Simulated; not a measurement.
Method: DFT PBE, scalar-relativistic, plane waves, PAW. All cells share a 420 eV cutoff and Γ-centred k meshes spaced at most about 0.3 Å⁻¹ (about 0.25 or finer for metals, 2π included). No spin polarisation.

Each guess is relaxed in cell and atoms at zero pressure, on a coarse mesh first where it starts far from rest and then on a converged one. The steps can't lower the symmetry of the start, but it can rise. Energies are static (0 K, no zero-point motion).

Two unrelaxed guesses for Be2TeSe2:

A.

```cif
data_structure
_symmetry_space_group_name_H-M 'P6/mmm'
_symmetry_Int_Tables_number 191
_cell_length_a 4.1425
_cell_length_b 4.1425
_cell_length_c 8.4054
_cell_angle_alpha 90.000
_cell_angle_beta 90.000
_cell_angle_gamma 120.000
_cell_volume 124.92
loop_
_atom_site_label
_atom_site_type_symbol
_atom_site_symmetry_multiplicity
_atom_site_Wyckoff_symbol
_atom_site_fract_x
_atom_site_fract_y
_atom_site_fract_z
_atom_site_occupancy
Be1 Be 2 e 0.00000 0.00000 0.90299 1
Te1 Te 1 b 0.00000 0.00000 0.50000 1
Se1 Se 2 e 0.00000 0.00000 0.26305 1
```

B.

```cif
data_structure
_symmetry_space_group_name_H-M 'I4/mmm'
_symmetry_Int_Tables_number 139
_cell_length_a 4.2148
_cell_length_b 4.2148
_cell_length_c 11.6835
_cell_angle_alpha 90.000
_cell_angle_beta 90.000
_cell_angle_gamma 90.000
_cell_volume 207.55
loop_
_atom_site_label
_atom_site_type_symbol
_atom_site_symmetry_multiplicity
_atom_site_Wyckoff_symbol
_atom_site_fract_x
_atom_site_fract_y
_atom_site_fract_z
_atom_site_occupancy
Be1 Be 4 d 0.00000 0.50000 0.25000 1
Te1 Te 2 a 0.00000 0.00000 0.00000 1
Se1 Se 4 e 0.50000 0.50000 0.11446 1
```

Task: Do they relax into the same structure? If not, which is lower?

Result: No. B ends lower, by 1.05 eV/atom. A: P6/mmm at 25.0 Å³/atom → P6/mmm at 28.6 Å³/atom; B: I4/mmm at 20.8 Å³/atom → I4/mmm at 28.2 Å³/atom. Counting Se or Te atoms around Be (for each partner element, those within 1.25 times its shortest distance or 1.15 times the sum of covalent radii, where it is the nearest in units of that sum or under 1.3), the end of A has Be 1 and the end of B has Be 4. End of A. Conventional cell: a = 3.825 Å, c = 11.275 Å. Around Be lie 1 Se at 2.00 Å and 1 Be at 2.05 Å; Te is surrounded by 2 Se at 2.61 Å; around Se lie 1 Be at 2.00 Å and 1 Te at 2.61 Å. End of B. Conventional cell: a = 3.464 Å, c = 23.514 Å. Be is surrounded by 4 Se at 2.23 Å and 4 Be at 2.45 Å; Te is surrounded by 4 Te at 3.46 Å; Se has 4 Be at 2.23 Å.

Ends held by symmetry can be saddle points. Neither end is the lowest form computed: that has space group P-3m1 (No. 164) and lies 11 meV/atom below the better end. Weakly bound directions are ill-defined at this level, which has no dispersion term (I4/mmm, P6/mmm), and this can change margins and order among such cells. These runs have no spin–orbit coupling, which can matter for Te. Some candidate types were left out of the draw beforehand, so a known form may be missing.
